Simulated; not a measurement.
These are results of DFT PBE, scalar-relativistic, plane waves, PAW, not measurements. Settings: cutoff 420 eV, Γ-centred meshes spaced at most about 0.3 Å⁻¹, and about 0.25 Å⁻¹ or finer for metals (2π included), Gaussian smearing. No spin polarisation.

Temperature and zero-point effects are left out.

Compare these two cells of Si3Sn4, each relaxed at this level.

A.

```
CELL_PARAMETERS angstrom
2.27650 1.31434 11.09610
-2.27650 1.31434 11.09610
0.00000 -2.62867 11.09610
ATOMIC_POSITIONS crystal
Si 0.78501 0.78501 0.78501
Si 0.21499 0.21499 0.21499
Si 0.00000 0.00000 0.00000
Sn 0.70212 0.70212 0.70212
Sn 0.13112 0.13112 0.13112
Sn 0.29788 0.29788 0.29788
Sn 0.86888 0.86888 0.86888
```

B.

```
CELL_PARAMETERS angstrom
5.90760 0.00000 0.00000
0.00000 5.90760 0.00000
0.00000 0.00000 5.90760
ATOMIC_POSITIONS crystal
Si 0.00000 0.50000 0.00000
Si 0.50000 0.00000 0.00000
Si 0.00000 0.00000 0.50000
Sn 0.73512 0.73512 0.26488
Sn 0.73512 0.26488 0.73512
Sn 0.26488 0.73512 0.73512
Sn 0.26488 0.26488 0.26488
```

Problem. Which form is favoured at zero pressure, and by what margin per atom?

Solution. They are level within the accuracy (5 meV/atom apart, with B the lower in these runs). A has space group R-3m (No. 166), 28.5 Å³/atom and no gap on its mesh; B has space group P-43m (No. 215), 29.5 Å³/atom and no gap. Counting Si atoms around Sn (those within 1.25 times the shortest such distance or 1.15 times the sum of covalent radii), A has Sn 4 and B has Sn 3. Even the lower one lies +0.34 eV/atom against the reference forms of the elements (uncorrected), so neither is stable at this level. Both come from invented guesses. The lowest form computed isn't among them: it has space group C2 (No. 5), 25.7 Å³/atom and lies 57 meV/atom below the best shown.

For metals, differences of a few meV/atom aren't resolved. Cells relaxed within their symmetry can be saddle points. Some types were kept out of the candidates beforehand, so the set may lack a known form.
